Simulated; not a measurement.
Method: DFT PBE, scalar-relativistic, plane waves, PAW. All cells share a 420 eV cutoff and Γ-centred k meshes spaced at most about 0.3 Å⁻¹ (about 0.25 or finer for metals, 2π included). No spin polarisation.

These are static total energies at zero pressure.

Question: Order these relaxed structures of HfB₅C₂ by energy, lowest first, with the energy over the lowest of them.
1. Space group P4mm (No. 99), tetragonal, a = 2.880 Å, c = 7.768 Å. Around Hf lie 8 B at 2.45–2.52 Å, 4 B at 2.80 Å and 4 Hf at 2.88 Å; B on a site of symmetry 4mm is surrounded by 4 B at 1.77 Å and 4 Hf at 2.45 Å; B on a site of symmetry 2mm is surrounded by 2 C at 1.70 Å, 4 B at 2.04 Å and 2 Hf at 2.52 Å; C on its first site is surrounded by 1 C at 1.50 Å and 4 B at 1.70 Å; 2 more sites not described.
2. Space group C2 (No. 5), monoclinic, a = 5.571 Å, b = 5.400 Å, c = 5.344 Å, β = 111.8°. Hf is surrounded by 2 C at 2.27 Å and 10 B at 2.56–2.84 Å; around B on a site of symmetry 2 lie 2 C at 1.52 Å, 1 B at 1.79 Å and 2 B at 1.99 Å; B on a second site of symmetry 2 has 2 B at 1.68 Å, 1 Hf at 2.56 Å and 3 Hf at 2.79–2.84 Å; around C lie 2 B at 1.52–1.53 Å, 1 B at 1.62 Å, 1 B at 1.79 Å and 1 Hf at 2.27 Å; 2 more sites not described.
3. Space group R-3m (No. 166), trigonal, a = 2.920 Å, c = 25.111 Å. Hf is surrounded by 6 B at 2.46 Å, 6 C at 2.56 Å and 6 Hf at 2.92 Å; B on a site of symmetry 3m has 1 C at 1.67 Å, 3 B at 1.79 Å and 3 B at 2.06 Å; B on a second site of symmetry 3m has 3 C at 1.69 Å, 4 B at 2.39–2.46 Å and 3 Hf at 2.46 Å; C has 4 B at 1.67–1.69 Å and 3 Hf at 2.56 Å; 1 more site not described.

Answer: 3 (0 meV/atom), 1 (21 meV/atom), 2 (113 meV/atom). Counting B or Hf atoms around C (for each partner element, those within 1.25 times its shortest distance or 1.15 times the sum of covalent radii, where it is the nearest in units of that sum or under 1.3; a slash parts the counts of unlike sites): cell 3 has C 7; cell 1 has C 4/5; cell 2 has C 5. Cell 3 holds B–B nets (shortest 1.79 Å); cell 1 holds B–B nets (shortest 1.77 Å) and C–C pairs (shortest 1.50 Å); cell 2 holds B–B chains (shortest 1.68 Å). All come from invented guesses. The lowest form computed isn't among them: it has space group Cm (No. 8), 8.0 Å³/atom and lies 27 meV/atom below the best shown. Even the lowest of the cells shown lies +0.20 eV/atom against the elements.

The k mesh leaves some 4 meV/atom of noise in the energy of each metallic cell. These runs have no spin–orbit coupling, which can matter for Hf. Cells relaxed within their symmetry can be saddle points. Some structure types and database cells were kept out of the candidates from the start, so a known form may be missing.
